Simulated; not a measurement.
**Structures of RbCl$_{3}$: which is lowest?**

Plane-wave DFT with scalar-relativistic PAW potentials, cutoff 420 eV, Γ-centred meshes chosen by cell and gap, Gaussian smearing with energies taken to zero width. Every cell was relaxed (cell and atoms) in a run of its own, within the symmetry of its start. Functional: PBE.

Relaxed structures (starts from databases or built by putting these elements on another compound's sites):
A. Pm-3n, 8 atoms in the computed cell, a = 5.979 Å; sites (symmetry × multiplicity) Rb m-3. × 2, Cl -4m.2 × 6; start: built
B. Pm-3m, 4 atoms in the computed cell, a = 4.829 Å; sites (symmetry × multiplicity) Rb m-3m × 1, Cl 4/mm.m × 3; start: built
C. P6_3/mmc, 8 atoms in the computed cell, a = 6.269 Å, c = 7.250 Å; sites (symmetry × multiplicity) Rb -6m2 × 2, Cl mm2 × 6; start: built

Task: Rank them by energy. Could pressure change the order?

Result:
| structure | group | E − E(lowest) (meV/atom) | V (Å³/atom) | gap on mesh (eV) |
| --- | --- | --- | --- | --- |
| A | Pm-3n | 0.0 | 26.72 | 0.00 |
| C | P6_3/mmc | 58 | 30.85 | 0.00 |
| B | Pm-3m | 138 | 28.14 | 0.00 |

A is lowest, 58 meV/atom under C. The lowest is also the densest of these, so pressure wouldn't bring one of the others in at first order. Other structures may lie lower than all of these, and vibrations aren't counted.

Spin polarisation was left out, and a magnetic state may lie lower.

Time and hardware: 3 timed runs behind this (PBE cell relaxation; inputs of 4 to 8 atoms) took 32 s to 4.7 min of wall time each, on one thread of Arm Neoverse V2. Launch command: `dft run input.yaml --threads 1 --pin off --max-ram 2560MiB --backend cpu --events-out ev --progress --plain --runs-dir out`. The hosts were shared, so the times are rough. The program was a development build.
